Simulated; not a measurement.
# MnB3C3 (P6_3/mcm) at 2 levels of theory

One geometry, relaxed with PBE; plane waves with PAW potentials, scalar-relativistic. Collinear spin, ending at 3.6 μB a primitive cell. Gaps are the least over mesh and band path; pressure is positive in compression.

```xyz
14
Lattice="4.7034 0.0000 0.0000 -2.3517 4.0733 0.0000 0.0000 0.0000 6.0723" Properties=species:S:1:pos:R:3 pbc="T T T"
Mn    0.0000    0.0000    3.0362
Mn    0.0000    0.0000    0.0000
B     3.0932    0.0000    4.5542
B    -1.5466    2.6788    4.5542
B     0.8051    1.3945    4.5542
B     1.5466    2.6788    1.5181
B     1.6103    0.0000    1.5181
B    -0.8051    1.3945    1.5181
C     1.5913    2.7562    4.5542
C     1.5209    0.0000    4.5542
C    -0.7604    1.3171    4.5542
C    -1.5913    2.7562    1.5181
C     0.7604    1.3171    1.5181
C     3.1825    0.0000    1.5181
```

| level | cutoff (eV) | k mesh | gap (eV) | pressure (GPa) | largest moment (μB) |
| --- | --- | --- | --- | --- | --- |
| PBE | 420 | 12×12×6 | 0 | 0.0 | 1.63 |

**Question.** What comes out on the same cell with r2SCAN?

**Answer.**
```tsv
level	cutoff (eV)	k mesh	gap (eV)	pressure (GPa)	largest moment (μB)
r2SCAN	500	12×12×6	0	-1.4	1.93
```

The state reached may not be the lowest one.

The structure comes from a proposed guess; another structure or a mixture of phases may lie lower.

Timing: 4 of the runs behind this (inputs of 14 atoms) took 79 s to 12 min of wall time each, on one thread of Arm Neoverse V2. Among them: PBE cell relaxation (2 runs), 79 s to 4.6 min each; r2SCAN single point, 12 min. This isn't a like-for-like benchmark. The hosts were shared, and the program was a development build.
